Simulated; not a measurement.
**SnO2 — ¹¹⁹Sn Mössbauer parameters**

Cell: a Materials Project structure (computed, not necessarily an observed phase), its atoms then relaxed with PBE in this cell.

Space group Pnnm (No. 58); a = 4.7880, b = 4.8666, c = 3.2409 Å.

| site | Wyckoff | site symmetry | x | y | z |
| --- | --- | --- | --- | --- | --- |
| Sn | 2a | ..2/m | 0.5000 | 0.5000 | 0.5000 |
| O | 4g | ..m | 0.3042 | 0.3089 | 0.0000 |

One atom of each set is listed.

The numbers come from a DFT calculation (r2SCAN, plane waves and PAW, scalar-relativistic, 500 eV cutoff, Γ-centred 7×7×10 k-points, Fermi–Dirac smearing 0.01 eV).

Isomer shifts (against SnO₂) follow from the electron density at the nucleus, δ = α(ρ − ρ₀), with α = 0.093 mm s⁻¹ a₀³ and ρ₀ = 183072.84 a₀⁻³ from a line fitted to 8 measured compounds at this level of theory (rms miss 0.14 mm/s). ΔE_Q = ½eQV_zz(1 + η²/3)^½ with Q = -0.132 b for the 23.9 keV state.

Problem. Where do the absorption lines lie?

Solution. Sn (2 atoms a cell): δ = 0.06, |ΔE_Q| = 0.47 mm/s, a doublet at -0.18 and 0.29 mm/s.

At this cell the r2SCAN pressure is -8 GPa, so with r2SCAN the cell would shrink if it were relaxed. The entry's cell may itself be off. Without spin–orbit coupling (the program notes it for Sn) the gradients can shift by some per cent, and by up to a factor of two, as the program warns. With these PAW files V_zz is typically within 2 to 3 % of all-electron values, but misses above 10 % occur on Sn.

The run behind this (6 atoms in its input) took 71 s on one thread of Arm Neoverse N1, with a peak memory of 0.61 GiB. Command: `dft run input.yaml --threads 1 --pin off --max-ram 3072MiB --backend cpu --events-out ev --progress --plain --runs-dir out`. The host was shared, so the time is rough. The program was a development build.
